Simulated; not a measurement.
# Mn started in the widest void in diamond Ge, 65 atoms, charge −1

Computed with DFT, PBEsol, PAW, plane waves.

Command:

```sh
dft run in.yaml --threads 8 --pin off --max-ram 118750MiB --runs-dir r --events-out ev --progress --plain --backend cuda --devices 0, --max-vram 170GiB
```

The input less its lattice and atoms (starting moments on atoms near the defect: 2 μB in all):

```yaml
crystal:
  symmetry: { detect: false }
kpoints:
  mp_grid: { grid: [1, 1, 1], shift: [0.25, 0.25, 0.25] }
hamiltonian:
  xc: pbesol
total_charge: -1
magnetization:
  spin_polarized: true
  initial_magnetization: 2
  spin_locking: { lock_magnetization: hard }
scf:
  occupations: { method: fermi_dirac, width: 0.01 }
relax:
  f_tol: 0.03
  max_steps: 80
  escape_saddle: false
  adjacent_minimum: "off"
output:
  forces: true
  eigenvalues: true
  populations: true
  charged_corrections: { epsilon: 16 }
```

Start:

```
Ge Mn
1.0
    11.35118    0.00000    0.00000
     0.00000   11.35118    0.00000
     0.00000    0.00000   11.35118
Ge Mn
64 1
Direct
  0.99946 0.00410 0.00127
  0.99783 0.99837 0.50254
  0.00102 0.49815 0.00123
  0.99837 0.49875 0.50061
  0.49963 0.99882 0.99985
  0.50190 0.99909 0.50186
  0.49979 0.50033 0.00361
  0.50310 0.49927 0.49805
  0.12740 0.12564 0.12411
  0.12335 0.12216 0.62551
  0.12431 0.62361 0.12419
  0.12355 0.62680 0.62572
  0.62429 0.12362 0.12632
  0.62574 0.12740 0.62279
  0.62558 0.62389 0.12562
  0.62369 0.62526 0.62381
  0.25044 0.25025 0.00150
  0.25169 0.24888 0.50067
  0.25267 0.74813 0.00282
  0.24954 0.75188 0.49878
  0.75226 0.25098 0.00013
  0.75080 0.24630 0.49940
  0.74977 0.75254 0.00110
  0.75225 0.74900 0.49877
  0.37739 0.37419 0.12574
  0.37305 0.37500 0.62730
  0.37336 0.87456 0.12319
  0.37359 0.87350 0.62321
  0.87326 0.37453 0.12355
  0.87494 0.37450 0.62485
  0.87518 0.87515 0.12544
  0.87678 0.87890 0.62352
  0.24891 0.99984 0.25106
  0.25002 0.99911 0.75132
  0.25188 0.50134 0.24857
  0.25108 0.49753 0.74914
  0.75057 0.99789 0.25006
  0.74789 0.00134 0.75250
  0.75206 0.49951 0.25244
  0.74760 0.49927 0.74647
  0.37349 0.12638 0.37402
  0.37291 0.12546 0.87409
  0.37433 0.62585 0.37525
  0.37627 0.62363 0.87646
  0.87424 0.12228 0.37443
  0.87445 0.12230 0.87751
  0.87317 0.62288 0.37387
  0.87596 0.62548 0.87396
  0.99944 0.24953 0.24971
  0.99846 0.25006 0.75355
  0.00095 0.74896 0.24979
  0.00042 0.75160 0.74875
  0.50014 0.24833 0.25064
  0.49842 0.24928 0.75152
  0.49992 0.75128 0.24858
  0.50226 0.74913 0.75028
  0.12568 0.37596 0.37374
  0.12447 0.37810 0.87601
  0.12565 0.87724 0.37465
  0.12952 0.87589 0.87703
  0.62455 0.37267 0.37657
  0.62463 0.37531 0.87459
  0.62413 0.87690 0.37311
  0.62413 0.87744 0.87660
  0.37484 0.37908 0.37771
```

Steps:

| step | energy less the first (eV) | largest force component (eV/Å) |
| --- | --- | --- |
| start | 0.000 | 0.791 |
| 1 | -0.481 | 0.242 |
| 2 | -0.519 | 0.080 |
| 3 | -0.534 | 0.094 |
| 4 | -0.542 | 0.069 |
| 5 | -0.544 | 0.020 |
| 6 | -0.544 | 0.020 |

A structure on the way, about -0.48 eV from the start:

```xyz
65
Lattice="11.3512 0.0000 0.0000 0.0000 11.3512 0.0000 0.0000 0.0000 11.3512" Properties=species:S:1:pos:R:3 pbc="T T T"
Ge    0.0019   11.3486    0.0016
Ge   11.3226   11.3269    5.6709
Ge   11.3334    5.6641   11.3279
Ge    0.0079    5.6739    5.6874
Ge    5.6527   11.3396   11.3332
Ge    5.6891   11.3413    5.6954
Ge    5.6980    5.6879   11.3449
Ge    5.6920    5.6741    5.6683
Ge    1.4230    1.4226    1.4207
Ge    1.3669    1.3804    7.1344
Ge    1.3773    7.1175    1.3890
Ge    1.4205    7.1113    7.1007
Ge    7.0995    1.4003    1.4115
Ge    7.1033    1.4240    7.1106
Ge    7.1160    7.1128    1.4070
Ge    7.1084    7.1020    7.1020
Ge    2.8357    2.8297   11.3494
Ge    2.8156    2.7739    5.7316
Ge    2.8412    8.5093   11.3424
Ge    2.8362    8.5125    5.6862
Ge    8.5059    2.8429    0.0054
Ge    8.5190    2.8143    5.6924
Ge    8.5210    8.5177   11.3356
Ge    8.5105    8.5072    5.6669
Ge    4.2835    4.2772    1.3895
Ge    4.2393    4.2581    7.1226
Ge    4.2567    9.9228    1.4198
Ge    4.2684    9.9251    7.1040
Ge    9.9380    4.2526    1.4252
Ge    9.9379    4.2609    7.1014
Ge    9.9348    9.9360    1.4195
Ge    9.9342    9.9265    7.1080
Ge    2.8309   11.3481    2.8342
Ge    2.8407   11.3324    8.5171
Ge    2.8328    5.7214    2.7843
Ge    2.8221    5.6843    8.5057
Ge    8.5070   11.3388    2.8461
Ge    8.5110   11.3483    8.5159
Ge    8.5179    5.6886    2.8211
Ge    8.5046    5.6599    8.5036
Ge    4.2685    1.4026    4.2890
Ge    4.2582    1.4250    9.9215
Ge    4.2555    7.1323    4.2562
Ge    4.2662    7.0923    9.9401
Ge    9.9356    1.4234    4.2569
Ge    9.9323    1.4122    9.9521
Ge    9.9311    7.0832    4.2673
Ge    9.9232    7.1028    9.9197
Ge    0.0236    2.8420    2.8460
Ge   11.3373    2.8414    8.5316
Ge   11.3377    8.5105    2.8482
Ge   11.3491    8.5072    8.5141
Ge    5.6906    2.8295    2.8293
Ge    5.6728    2.8362    8.5076
Ge    5.6843    8.5062    2.8231
Ge    5.6680    8.5024    8.5153
Ge    1.4524    4.2744    4.2856
Ge    1.4296    4.2629    9.9410
Ge    1.4279    9.9337    4.2684
Ge    1.4124    9.9333    9.9382
Ge    7.1498    4.2581    4.2696
Ge    7.1009    4.2600    9.9344
Ge    7.0964    9.9285    4.2650
Ge    7.0978    9.9346    9.9327
Mn    4.2260    4.2963    4.2928
```

End:

```
Ge Mn
1.0
    11.35118    0.00000    0.00000
     0.00000   11.35118    0.00000
     0.00000    0.00000   11.35118
Ge Mn
64 1
Direct
  0.00164 0.00083 0.00097
  0.99617 0.99595 0.49686
  0.99751 0.49696 0.99637
  0.00408 0.49946 0.49928
  0.49743 0.99815 0.99713
  0.50260 0.99991 0.50049
  0.50431 0.50257 0.99652
  0.49814 0.49708 0.49418
  0.12641 0.12669 0.12708
  0.11390 0.11681 0.63259
  0.11734 0.62589 0.12306
  0.12624 0.62596 0.62626
  0.62066 0.12299 0.12537
  0.62694 0.12518 0.62646
  0.62736 0.62669 0.12500
  0.62149 0.62285 0.62461
  0.25026 0.24954 0.00004
  0.24433 0.23594 0.51280
  0.24937 0.74726 0.00225
  0.24962 0.75038 0.50013
  0.74744 0.24950 0.00381
  0.75173 0.24857 0.50093
  0.75078 0.75068 0.99924
  0.74835 0.74649 0.50065
  0.37790 0.38037 0.11836
  0.37345 0.37173 0.62568
  0.37491 0.87533 0.12524
  0.37566 0.87674 0.62413
  0.87705 0.37422 0.12645
  0.87708 0.37641 0.62369
  0.87479 0.87787 0.12474
  0.87378 0.87285 0.62554
  0.25164 0.00156 0.25058
  0.24950 0.99793 0.75116
  0.25238 0.50704 0.24031
  0.25062 0.49937 0.74917
  0.74933 0.00187 0.25032
  0.75061 0.99932 0.75050
  0.75265 0.50132 0.24820
  0.75014 0.49924 0.74722
  0.37508 0.12546 0.38154
  0.37479 0.12611 0.87399
  0.37549 0.63044 0.37279
  0.37539 0.62561 0.87552
  0.87695 0.12731 0.37413
  0.87304 0.12475 0.87950
  0.87674 0.62476 0.37703
  0.87441 0.62539 0.87346
  0.00532 0.25367 0.25344
  0.99542 0.25060 0.75333
  0.99737 0.75190 0.25117
  0.00057 0.75021 0.75041
  0.49980 0.25315 0.24942
  0.50112 0.24989 0.74957
  0.50230 0.75203 0.24846
  0.49762 0.75013 0.74882
  0.13595 0.37578 0.38083
  0.12681 0.37446 0.87452
  0.12697 0.87567 0.37455
  0.12631 0.87393 0.87786
  0.63204 0.37542 0.37462
  0.62815 0.37516 0.87479
  0.62786 0.87551 0.37615
  0.62542 0.87428 0.87408
  0.36190 0.37328 0.37773
```

The run converged.

Time: 13 s of wall time on one NVIDIA GB200 with 8 processor threads, on a host shared with other runs; peak host memory 2.2 GiB.

Task: How much energy did the relaxation gain, and which atom moved most?

Result: 0.54 eV in 6 steps, from a start with small random displacements (neighbours that lie too close to an added atom are first pushed off); atom 18 (Ge) moved 0.22 Å, the median atom 0.04 Å (drift of the whole cell removed).

The moment started at 2 μB and ended at 2.0 μB; no other spin state is shown. The one k point has no symmetry partners, which can distort the end along one axis.
